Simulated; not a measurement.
**Si: a single-point run**

The task is a single-point run on Si. The structure is shown as the input types it.

Program: an electronic-structure code. Level of theory: density functional or hybrid calculation with the settings of its input, plane waves. These are calculated values, not measurements.

1 further run of the same task is left out (for a known fault of the program).

**1. Starting point**

Symmetry: P6_3/mmc, No. 194, hexagonal system. The conventional cell has a = 3.832 Å, b = 3.832 Å, c = 6.341 Å, α = 90.00°, β = 90.00°, γ = 120.00°. Around Si (site symmetry 3m) lie 4 Si at 2.35 to 2.37 Å.

Coordinates:

```
CELL_PARAMETERS angstrom
3.83213 0.00000 0.00000
-1.91606 3.31872 0.00000
0.00000 0.00000 6.34122
ATOMIC_POSITIONS crystal
Si 0.33333 0.66667 0.00056
Si 0.66667 0.33333 0.50056
Si 0.33333 0.66667 0.37444
Si 0.66667 0.33333 0.87444
```

**2. Running it**

input.yaml reads:

```yaml
crystal:
  lattice:
    - [3.8321295414, 0.0, 0.0]
    - [-1.9160647707, 3.3187215334, 0.0]
    - [0.0, 0.0, 6.3412168871]
  atoms:
    - { symbol: Si, position: [0.3333333333, 0.6666666667, 0.0005609413] }
    - { symbol: Si, position: [0.6666666667, 0.3333333333, 0.5005609413] }
    - { symbol: Si, position: [0.3333333333, 0.6666666667, 0.3744390587] }
    - { symbol: Si, position: [0.6666666667, 0.3333333333, 0.8744390587] }
kpoints:
  mp_grid: { grid: [6, 6, 2] }
hamiltonian:
  xc: { exchange: pbe, correlation: pbe, exx: { coeff: -0.2 } }
scf:
  occupations: { method: fixed }
  n_extra_bands: 5
output:
  forces: true
  stress: true
  eigenvalues: true
```

Started as:

```bash
> dft run input.yaml --threads 4 --pin off --max-ram 3686MiB --backend cpu --events-out ev --progress --plain --runs-dir out
```

The program printed:

```text
Error: invalid value for `hamiltonian.xc.exx.coeff`: must be finite and in (0, 1]; got -0.2
```

It took 0.05 s on 4 threads of Arm Neoverse N1, shared host; peak memory 0.031 GiB.

**3. Diagnosis**

The program refused the input before any cycle. Its message: «invalid value for `hamiltonian.xc.exx.coeff`: must be finite and in (0, 1]; got -0.2»

A value lies outside the range that the key allows.

The cure: set an allowed value.

**4. Outcome**

| quantity | value |
| --- | --- |
| ending | refused |
| cause | value out of range |

**Reading.** No usable result came of this input.
